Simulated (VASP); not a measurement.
**CsGeI3: single point with PBE**

CsGeI3:

```
Ge Cs I
1.0
     5.94520    0.00000    0.00000
     0.00000    5.94520    0.00000
     0.00000    0.00000    5.94520
Ge Cs I
1 1 3
Direct
  0.00000 0.00000 0.00000
  0.50000 0.50000 0.50000
  0.50000 0.00000 0.00000
  0.00000 0.50000 0.00000
  0.00000 0.00000 0.50000
```

The cell was built by a generator and needn't be a form met in nature.

```yaml
Program: VASP 6.6.1
Task: single point
Functional: PBE
Potentials_or_basis: VASP PAW PBE potentials, release 64 (Ge_d, Cs_sv, I)
Cutoff: 520 eV
k_mesh: 3 × 3 × 3
Occupations: fermi-dirac, width 0.0872 eV
Spin: no spin polarisation
Dipole_correction: no
Further_INCAR_settings: ALGO = Fast; EDIFF = 1e-06; NBANDS = 30
```

```json
{
  "Pressure": "0.1 GPa",
  "Band gap on the k mesh": "3.11 eV, direct"
}
```

Levels at points of the mesh, in eV from the valence-band top:
```tsv
k point	band 19	band 20	band 21	band 22	band 23	band 24	band 25	band 26
(0.00, 0.00, 0.00)	-0.53	-0.28	-0.28	-0.28	4.28	4.89	4.89	5.22
```

Run time: 30 s on 1 thread of Intel(R) Xeon(R) Platinum 8488C (Sapphire Rapids), with other jobs on the host, peak memory 0.33 GiB.

Caveat: spin-orbit coupling is left out, which moves the levels of the heavy elements; an odd mesh through Γ misses points on the zone boundary, where band edges often lie. PBE gaps usually lie below the measured ones, often by a third to a half.
